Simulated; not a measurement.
ScAl₃C₃ — coordination and ²⁷Al quadrupole coupling

Cell: a COD entry whose atoms were relaxed with PBE, the cell held.

Space group P6_3/mmc (No. 194); a = 3.3550, c = 16.7760 Å, γ = 120.00°.

| site | Wyckoff | site symmetry | x | y | z |
| --- | --- | --- | --- | --- | --- |
| Sc | 2a | -3m. | 0.0000 | 0.0000 | 0.0000 |
| Al3 | 4f | 3m. | 0.3333 | 0.6667 | 0.1290 |
| Al7 | 2d | -6m2 | 0.3333 | 0.6667 | 0.7500 |
| C9 | 2c | -6m2 | 0.3333 | 0.6667 | 0.2500 |
| C11 | 4f | 3m. | 0.3333 | 0.6667 | 0.5864 |

One atom of each set is listed.

All values are calculated (DFT, r2SCAN, plane waves and PAW, scalar-relativistic, 500 eV cutoff, Γ-centred 11×11×2 k-points, Fermi–Dirac smearing 0.05 eV), not measured.

Q(²⁷Al) = 146.6 mb.

Q: Order the Al environments from the weakest to the strongest quadrupole coupling.
A. Al3: 4 C at 2.03–2.06 Å
B. Al7: 3 C at 1.94 Å; also 2 C at 2.74 Å

A: A (0.723 MHz, η = 0.00), B (26.3 MHz, η = 0.00).

An axis of threefold or higher order runs through Al3 and Al7, so V_zz lies along it and η is zero. Like point charges on the first shell alone (each adding as 1/d³) would give the same order.

With a gap of 0.3 eV under a smearing of 0.05 eV the band edges are partly filled, so small gradients can hang on the smearing and the k-mesh. With these PAW files V_zz is typically within 2 to 3 % of all-electron values, but misses above 10 % occur on Al.

Time and hardware: the run behind this (14 atoms in its input) took 41 s of wall time on one thread of Arm Neoverse V2. Launch command: `dft run input.yaml --threads 1 --pin off --max-ram 2560MiB --backend cpu --events-out ev --progress --plain --runs-dir out`. The host was shared, so the time is rough. The program was a development build.
